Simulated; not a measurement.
# Al5BSb6: competing structures

All numbers below come from an electronic-structure code, DFT PBE, scalar-relativistic, plane waves, PAW. Settings: cutoff 420 eV, Γ-centred meshes spaced at most about 0.3 Å⁻¹, and about 0.25 Å⁻¹ or finer for metals (2π included), Gaussian smearing. No spin polarisation.

The zero of energy is the elements' standard structures at the same level; no fitted shifts are applied.

All energies are static (0 K, no zero-point motion). Only the structures computed here compete, so a lower one can exist. For metals, differences of a few meV/atom aren't resolved. These runs have no spin–orbit coupling, which can matter for Sb. Kohn–Sham gaps at this level usually fall short of measured ones. The missing spin–orbit coupling can work the other way here.

Invented guesses were relaxed alike, and ends that match in structure were merged. ΔE counts from the first row. Coordination counts Sb atoms around Al and B (those within 1.25 times the shortest such distance or 1.15 times the sum of covalent radii; a plus sign parts nearer from farther groups). The ends were matched against large subsets of the Crystallography Open Database and the Materials Project, so a missing match doesn't prove that a structure is unreported.

```tsv
#	reached from	type and space group	atoms	Å³/atom	coordination	ΔE (meV/atom)	gap on mesh (eV)	in databases
1	Al and B ordered on wurtzite sites	P31m (No. 157)	12	27.9	Al 4, B 4	0	0.58	no match
2	Al and B ordered on zinc blende sites	P-4m2 (No. 115)	12	28.1	Al 4, B 4	33	0.27	no match
3	Al and B ordered on zinc blende sites	P3m1 (No. 156)	12	28.3	Al 4, B 1+3	41	0.00	no match
```

The lowest: Space group P31m (No. 157), trigonal, a = 7.404 Å, c = 7.046 Å. Al on a site of symmetry 3 is surrounded by 4 Sb at 2.69–2.74 Å; Al on a site of symmetry m is surrounded by 4 Sb at 2.65–2.71 Å; B is surrounded by 4 Sb at 2.33 Å; Sb on a site of symmetry 3 has 4 Al at 2.65–2.69 Å; around Sb on a site of symmetry 3m lie 1 B at 2.33 Å and 3 Al at 2.66 Å; 1 more site not described. Its energy over the elements is −0.026 eV/atom. The formation energy is too near zero to say whether this cell lies below the elements. An observed structure of this formula, if there is one, may be missing.

```
CELL_PARAMETERS angstrom
7.40424 0.00000 0.00000
-3.70212 6.41226 0.00000
0.00000 0.00000 7.04627
ATOMIC_POSITIONS crystal
Al 0.33333 0.66667 0.50178
Al 0.66667 0.33333 0.50178
Al 0.00000 0.68013 0.00059
Al 0.68013 0.00000 0.00059
Al 0.31987 0.31987 0.00059
B 0.00000 0.00000 0.49716
Sb 0.33333 0.66667 0.88340
Sb 0.00000 0.00000 0.82818
Sb 0.66667 0.33333 0.88340
Sb 0.00000 0.70400 0.38437
Sb 0.70400 0.00000 0.38437
Sb 0.29600 0.29600 0.38437
```

The second: Space group P-4m2 (No. 115), tetragonal, a = 4.273 Å, c = 18.442 Å. Around Al on a site of symmetry 2mm lie 4 Sb at 2.67 Å; around Al on a site of symmetry -4m2 lie 4 Sb at 2.67 Å; B is surrounded by 4 Sb at 2.46 Å; Sb on its first site is surrounded by 4 Al at 2.67 Å; 3 more sites not described. Counting Sb atoms around Al and B, the first and the second both have Al 4, B 4. Cells relaxed within their symmetry can be saddle points. Some candidate types were left out of the draw beforehand, so a known form may be missing.
